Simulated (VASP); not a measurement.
# CaSe in VASP: one cell, several levels of theory, part 2 of 2

The system is CaSe, a lower-symmetry cell derived from the zincblende prototype, a generated structure that needn't be the ground state.

VASP 6.6.1, plane waves, PAW. Earlier steps stand in the parts before.

## 3. Single point with r2SCAN

The input, INCAR:

```
ENCUT = 520.000000
SIGMA = 0.010000
EDIFF = 1.00e-07
ALGO = Normal
METAGGA = R2SCAN
PREC = Accurate
IBRION = -1
ISIF = 2
ISMEAR = 0
NBANDS = 15
NELM = 120
NSW = 0
LASPH = .TRUE.
LCHARG = .FALSE.
LWAVE = .FALSE.
LREAL = .FALSE.
```

The input, KPOINTS:

```
KPOINTS created by Atomic Simulation Environment
0
Gamma
6 6 6
0 0 0
```

The input, KPOINTS_OPT:

```
special points
7
Reciprocal
0.0000000000 0.0000000000 0.0000000000 1
-0.5000000000 -0.5000000000 0.0000000000 1
-0.3750000000 -0.3750000000 0.2500000000 1
-0.3750000000 0.0000000000 0.3750000000 1
0.0000000000 0.0000000000 0.5000000000 1
-0.5000000000 -0.2500000000 0.2500000000 1
-0.2625000000 0.0000000000 0.2625000000 1
```

The input, POSCAR:

```
Ca Se
 1.0000000000000000
    -0.2225753366000000    3.2048942523999999    3.2048942523999999
     3.2048942523999999   -0.2225753366000000    3.2048942523999999
     3.2048942523999999    3.2048942523999999   -0.2225753366000000
 Ca  Se
   1   1
Cartesian
 -0.0487400218221990 -0.0487400218221989 -0.0487400218221990
  1.5955433138721988  1.5955433138721988  1.5955433138721988
```

Run with:

```console
$ mpirun -np 1 vasp_std
```

Standard output, without the iteration lines:

```text
POSCAR found type information on POSCAR CaSe
 POSCAR found :  2 types and       2 ions
 -----------------------------------------------------------------------------
|                                                                             |
|                                                                             |
|     You enforced a specific xc type in the INCAR file but a different       |
|     I HOPE YOU KNOW WHAT YOU ARE DOING!                                     |
|                                                                             |
 -----------------------------------------------------------------------------

 LDA part: xc-table for (None), standard interpolation
 POSCAR, INCAR and KPOINTS ok, starting setup
 FFT: planning ... GRIDC
 FFT: planning ... GRID_SOFT
 FFT: planning ... GRID
 WAVECAR not read
 entering main loop
 Start KPOINTS_OPT (optional k-point list driver)
k-point batch [1-7\7]
```

OSZICAR:

```text
N       E                     dE             d eps       ncg     rms          rms(c)
DAV:   1     0.902879135912E+02    0.90288E+02   -0.70895E+03   960   0.950E+02
DAV:   2    -0.226296282969E+02   -0.11292E+03   -0.10646E+03  1191   0.242E+02
DAV:   3    -0.283127464566E+02   -0.56831E+01   -0.56064E+01  1466   0.503E+01
DAV:   4    -0.287370017567E+02   -0.42426E+00   -0.42382E+00  1245   0.110E+01
DAV:   5    -0.287405668886E+02   -0.35651E-02   -0.35650E-02  1363   0.119E+00    0.406E+00
DAV:   6    -0.253065111313E+02    0.34341E+01   -0.17979E+00  1459   0.104E+01    0.299E+00
DAV:   7    -0.253166265539E+02   -0.10115E-01   -0.61352E-01  1282   0.398E+00    0.104E+00
DAV:   8    -0.253189217376E+02   -0.22952E-02   -0.34686E-02  1072   0.121E+00    0.608E-01
DAV:   9    -0.253243861115E+02   -0.54644E-02   -0.95769E-03  1072   0.859E-01    0.230E-01
DAV:  10    -0.253243580920E+02    0.28019E-04   -0.26266E-04  1448   0.125E-01    0.140E-01
DAV:  11    -0.253245616641E+02   -0.20357E-03   -0.36630E-04  1002   0.173E-01    0.402E-02
DAV:  12    -0.253245683889E+02   -0.67248E-05   -0.15661E-05  1587   0.259E-02    0.225E-02
DAV:  13    -0.253245755362E+02   -0.71473E-05   -0.13540E-05  1093   0.332E-02    0.190E-03
DAV:  14    -0.253245763989E+02   -0.86269E-06   -0.10748E-06  1531   0.729E-03    0.478E-03
DAV:  15    -0.253245757527E+02    0.64620E-06   -0.53600E-08   886   0.254E-03    0.785E-04
DAV:  16    -0.253245755536E+02    0.19919E-06   -0.19247E-08   557   0.127E-03    0.533E-04
DAV:  17    -0.253245754448E+02    0.10877E-06   -0.55887E-09   529   0.826E-04    0.282E-04
DAV:  18    -0.253245754850E+02   -0.40177E-07   -0.12733E-09   508   0.352E-04
   1 F= -.25324575E+02 E0= -.25324575E+02  d E =-.777361E-16
       N       E                     dE             ncg
DAV:   1    -0.115193945377E+02   -0.35399E+04      210
DAV:   2    -0.798185744786E+03   -0.78667E+03      259
DAV:   3    -0.833147178648E+03   -0.34961E+02      294
DAV:   4    -0.836295726470E+03   -0.31485E+01      339
DAV:   5    -0.836314866690E+03   -0.19140E-01      301
DAV:   6    -0.836315299820E+03   -0.43313E-03      263
DAV:   7    -0.836315304099E+03   -0.42785E-05      325
DAV:   8    -0.836315304174E+03   -0.75444E-07      259
```

Parts of OUTCAR:

```text
k-points           NKPTS =     32   k-points in BZ     NKDIM =     32   number of bands    NBANDS=     15

   NELECT =      16.0000    total number of electrons

   dimension x,y,z NGX =    36 NGY =   36 NGZ =   36
   dimension x,y,z NGXF=    72 NGYF=   72 NGZF=   72

  energy-cutoff  :      520.00
  volume of cell :       72.68
      direct lattice vectors                 reciprocal lattice vectors
    -0.222575337  3.204894252  3.204894252    -0.140632402  0.151128028  0.151128028
     3.204894252 -0.222575337  3.204894252     0.151128028 -0.140632402  0.151128028
     3.204894252  3.204894252 -0.222575337     0.151128028  0.151128028 -0.140632402

 k-points in reciprocal lattice and weights: KPOINTS created by Atomic Simulation Env
   0.00000000  0.00000000  0.00000000       0.005
   0.16666667  0.00000000  0.00000000       0.028
   0.33333333  0.00000000 -0.00000000       0.028
   0.50000000  0.00000000  0.00000000       0.014
   0.16666667  0.16666667  0.00000000       0.028
   0.33333333  0.16666667  0.00000000       0.056
   0.50000000  0.16666667  0.00000000       0.056
  -0.33333333  0.16666667  0.00000000       0.056
[... 24 more k-points ...]

 E-fermi :  -0.4173

 k-point     1 :       0.0000    0.0000    0.0000
  band No.  band energies     occupation
      1     -41.4561      2.00000
      2     -21.5881      2.00000
      3     -21.5710      2.00000
      4     -21.5710      2.00000
      5     -11.3503      2.00000
      6      -0.8397      2.00000
      7      -0.8397      2.00000
      8      -0.4689      2.00000
      9       2.8538      0.00000
     10       5.1584      0.00000
     11       5.1584      0.00000
     12       6.7654      0.00000
     13       7.2181      0.00000
     14       7.2181      0.00000
     15       8.3794      0.00000

 k-point     2 :       0.1667    0.0000    0.0000
  band No.  band energies     occupation
      1     -41.4557      2.00000
      2     -21.5924      2.00000
      3     -21.5777      2.00000
      4     -21.5718      2.00000
      5     -11.2911      2.00000
      6      -1.1888      2.00000
      7      -0.7919      2.00000
      8      -0.5045      2.00000
      9       3.5736      0.00000
     10       4.9777      0.00000
     11       5.1172      0.00000
     12       6.4906      0.00000
     13       6.9427      0.00000
     14       7.0326      0.00000
     15       8.0943      0.00000

 k-point     3 :       0.3333    0.0000   -0.0000
  band No.  band energies     occupation
      1     -41.4550      2.00000
      2     -21.6075      2.00000
      3     -21.5845      2.00000
      4     -21.5734      2.00000
      5     -11.1706      2.00000
      6      -1.7206      2.00000
      7      -0.6969      2.00000
      8      -0.5202      2.00000
      9       4.6210      0.00000
     10       4.8215      0.00000
     11       5.2644      0.00000
     12       5.7921      0.00000
     13       6.2875      0.00000
     14       6.7798      0.00000
     15       7.8755      0.00000

 k-point     4 :       0.5000    0.0000    0.0000
  band No.  band energies     occupation
      1     -41.4547      2.00000
      2     -21.6166      2.00000
      3     -21.5863      2.00000
      4     -21.5742      2.00000
      5     -11.1094      2.00000
      6      -1.9309      2.00000
      7      -0.6499      2.00000
      8      -0.5261      2.00000
      9       4.7149      0.00000
     10       4.8618      0.00000
     11       5.4721      0.00000
     12       5.8494      0.00000
     13       5.8830      0.00000
     14       6.2857      0.00000
     15       8.3964      0.00000

 k-point     5 :       0.1667    0.1667    0.0000
  band No.  band energies     occupation
      1     -41.4555      2.00000
      2     -21.5961      2.00000
      3     -21.5764      2.00000
      4     -21.5744      2.00000
      5     -11.2676      2.00000
      6      -1.1874      2.00000
      7      -0.8550      2.00000
      8      -0.5791      2.00000
      9       3.8149      0.00000
     10       4.6684      0.00000
     11       5.3313      0.00000
     12       6.5086      0.00000
     13       6.8034      0.00000
     14       6.9893      0.00000
     15       8.3933      0.00000

 k-point     6 :       0.3333    0.1667    0.0000
  band No.  band energies     occupation
      1     -41.4549      2.00000
      2     -21.6077      2.00000
      3     -21.5831      2.00000
      4     -21.5762      2.00000
      5     -11.1659      2.00000
      6      -1.5921      2.00000
      7      -0.8304      2.00000
      8      -0.5741      2.00000
      9       4.1475      0.00000
     10       4.9503      0.00000
     11       5.4968      0.00000
     12       5.9013      0.00000
     13       6.4977      0.00000
     14       6.7390      0.00000
     15       8.2314      0.00000

 k-point     7 :       0.5000    0.1667    0.0000
  band No.  band energies     occupation
      1     -41.4545      2.00000
      2     -21.6165      2.00000
      3     -21.5877      2.00000
      4     -21.5778      2.00000
      5     -11.0869      2.00000
      6      -1.8000      2.00000
      7      -0.8740      2.00000
      8      -0.5549      2.00000
      9       4.1305      0.00000
     10       4.8256      0.00000
     11       5.6008      0.00000
     12       6.1344      0.00000
     13       6.3710      0.00000
     14       6.4217      0.00000
     15       8.5109      0.00000

 k-point     8 :      -0.3333    0.1667    0.0000
  band No.  band energies     occupation
      1     -41.4547      2.00000
      2     -21.6104      2.00000
      3     -21.5895      2.00000
      4     -21.5772      2.00000
      5     -11.1113      2.00000
      6      -1.6981      2.00000
      7      -0.9241      2.00000
      8      -0.5414      2.00000
      9       4.3285      0.00000
     10       4.8554      0.00000
     11       5.2217      0.00000
     12       6.1027      0.00000
     13       6.2452      0.00000
     14       6.9269      0.00000
     15       8.2656      0.00000

 k-point     9 :      -0.1667    0.1667    0.0000
  band No.  band energies     occupation
      1     -41.4553      2.00000
      2     -21.5966      2.00000
      3     -21.5859      2.00000
      4     -21.5746      2.00000
      5     -11.2138      2.00000
      6      -1.4351      2.00000
      7      -0.8518      2.00000
      8      -0.5273      2.00000
      9       4.3394      0.00000
     10       4.8466      0.00000
     11       5.0866      0.00000
     12       5.8229      0.00000
     13       6.5647      0.00000
     14       7.1820      0.00000
     15       8.3943      0.00000

 k-point    10 :       0.3333    0.3333    0.0000
  band No.  band energies     occupation
      1     -41.4545      2.00000
      2     -21.6153      2.00000
      3     -21.5836      2.00000
      4     -21.5813      2.00000
      5     -11.1011      2.00000
      6      -1.7019      2.00000
      7      -0.8763      2.00000
      8      -0.5898      2.00000
      9       3.5849      0.00000
     10       5.2216      0.00000
     11       5.7135      0.00000
     12       6.0718      0.00000
     13       6.1686      0.00000
     14       6.6460      0.00000
     15       8.6399      0.00000

 k-point    11 :       0.5000    0.3333   -0.0000
  band No.  band energies     occupation
      1     -41.4541      2.00000
      2     -21.6211      2.00000
      3     -21.5877      2.00000
      4     -21.5830      2.00000
      5     -11.0409      2.00000
      6      -1.7465      2.00000
      7      -1.0196      2.00000
      8      -0.5715      2.00000
      9       3.4327      0.00000
     10       4.8214      0.00000
     11       5.7229      0.00000
     12       6.0621      0.00000
     13       6.3097      0.00000
     14       7.3869      0.00000
     15       8.6723      0.00000

 k-point    12 :      -0.3333    0.3333    0.0000
  band No.  band energies     occupation
      1     -41.4542      2.00000
      2     -21.6166      2.00000
      3     -21.5922      2.00000
      4     -21.5815      2.00000
      5     -11.0464      2.00000
      6      -1.4540      2.00000
      7      -1.3750      2.00000
      8      -0.5498      2.00000
      9       3.6713      0.00000
     10       4.8103      0.00000
     11       5.3460      0.00000
     12       6.2340      0.00000
     13       6.5834      0.00000
     14       7.7124      0.00000
     15       8.2196      0.00000

[... the tables of k-points 13 to 32 left out ...]

  Total       -0.5209559     -0.5209559     -0.5209559      0.2881691      0.2881691      0.2881691
  in kB      -11.4833668    -11.4833668    -11.4833668      6.3520759      6.3520759      6.3520759
  external PRESSURE =     -11.4833668 kB  Pullay stress =       0.0000000 kB

 POSITION                                       TOTAL-FORCE (eV/Angst)
 -----------------------------------------------------------------------------------
      6.13847      6.13847      6.13847        -0.000439     -0.000439     -0.000439
      1.59554      1.59554      1.59554         0.000439      0.000439      0.000439
 -----------------------------------------------------------------------------------
    total drift:                               -0.000046     -0.000046     -0.000046

  FREE ENERGIE OF THE ION-ELECTRON SYSTEM (eV)
  ---------------------------------------------------
  free  energy   TOTEN  =       -25.3245754850 eV

  energy  without entropy=      -25.3245754850  energy(sigma->0) =      -25.32457548
```

Hardware: 1 MPI rank of Intel Xeon Platinum 8488C, shared host.

The levels at the points of KPOINTS_OPT are read from vasprun.xml.

Levels at the named points, in eV from the top of band v (v: the last filled band by count, c: the next):

```
point    v−1      v     c   c+1
    Γ  -0.37   0.00  3.32  5.63
    X  -0.41  -0.11  3.67  5.25
    U  -0.61  -0.36  4.02  5.38
    K  -0.76  -0.09  3.93  5.24
    L  -0.18  -0.06  5.18  5.33
    W  -0.85  -0.31  3.92  5.22
```

Gap with r2SCAN: 3.32 eV, direct (Γ). The pressure is -1.15 GPa; the forces vanish within 0.01 eV/Å.

## 4. What came out

This closing draws on all 2 parts.

| level | gap (eV) | pressure (GPa) | unnamed code: gap (eV) | unnamed code: pressure (GPa) |
| --- | --- | --- | --- | --- |
| PBE | 2.86 | -0.73 | 2.86 | -0.83 |
| r2SCAN | 3.32 | -1.15 | 3.33 | -1.31 |

The gap runs from 2.86 eV (PBE) to 3.32 eV (r2SCAN). The two programs agree on the gap within 0.02 eV, far less than the spread between functionals. Datasets and cutoffs are each program's own. VASP's cell holds 16 valence electrons and the unnamed code's 26.

Wall-clock times with 2 atoms in the input: PBE single point, 62 s; r2SCAN single point, 3.3 min. They ran on one MPI rank of Intel Xeon Platinum 8488C. Each time covers all that its run computed. The machines were shared with other jobs, which can slow a run.
